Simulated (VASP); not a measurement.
Runs of VASP 6.6.1 on PtBr2. Symmetry: C2/m, No. 12, monoclinic system. The conventional cell has a = 6.951 Å, b = 4.261 Å, c = 4.901 Å, α = 90.00°, β = 90.04°, γ = 90.00°. Pt (site symmetry 2/m) is surrounded by 6 Br at 2.59 to 2.87 Å. Around Br (site symmetry m) lie 3 Pt at 2.59 to 2.87 Å. The cell comes from a database or a generator and needn't be the stable form of this composition.

```tsv
level	spin	U	fixed moment (μB)	gap on the mesh (eV)	pressure (GPa)	moment (μB)	largest force (eV/Å)
PBEsol+U	collinear, random start	Pt d U = 3 eV	-	none	-7.3	0.17	1.41
r2SCAN+U	collinear, ferromagnetic start	Pt d U = 4 eV	-	1.08	(b)	2.00	1.48
PBEsol+U	collinear, ferromagnetic start	Pt d U = 4 eV	-	none	-6.4	0.41	1.29
PBEsol+U	collinear, ferromagnetic start	Pt d U = 3 eV	1	-	-6.2	1.00	(c)
PBEsol+U	collinear, random start	Pt d U = 4 eV	-	none	-6.5	0.70	(a)
PBEsol+U	collinear, ferromagnetic start	Pt d U = 4 eV	4	-	8.2	4.00	0.53
```

Alike in all rows: task single point; potentials or basis VASP PAW PBE potentials, release 64 (Pt, Br); cell as given; k mesh 5 × 5 × 4; cutoff (eV) 520; smearing gaussian 0.05 eV.

**Question.** Estimate the missing entries.

**Answer.** (a) 1.28; (b) 0.2; (c) 1.34.

Caveats: the PAW data sets were made with another functional, which shifts forces and pressure a little; the total moment is fixed, so each spin has its own Fermi level (some runs); spin-orbit coupling is left out, which moves the levels of the heavy elements (some runs); an odd mesh through Γ misses points on the zone boundary, where band edges often lie (some runs); the moment is held away from its start (some runs).

A k mesh can miss the band edges, and the runs leave out spin-orbit coupling on Br, Pt.

A gap of «none» marks a metal or a gap under the smearing width.

Wall times with 3 atoms in the input: PBEsol+U single point (5 runs), 34 s to 3 min each; r2SCAN+U single point, 4.9 min. They ran on one MPI rank of AMD EPYC 9R45 (Zen 5). Launch command: `mpirun -np 1 vasp_std > vasp.out`. The times give a sense of scale, and aren't a controlled comparison. The hosts were shared with other jobs, which can slow a run.
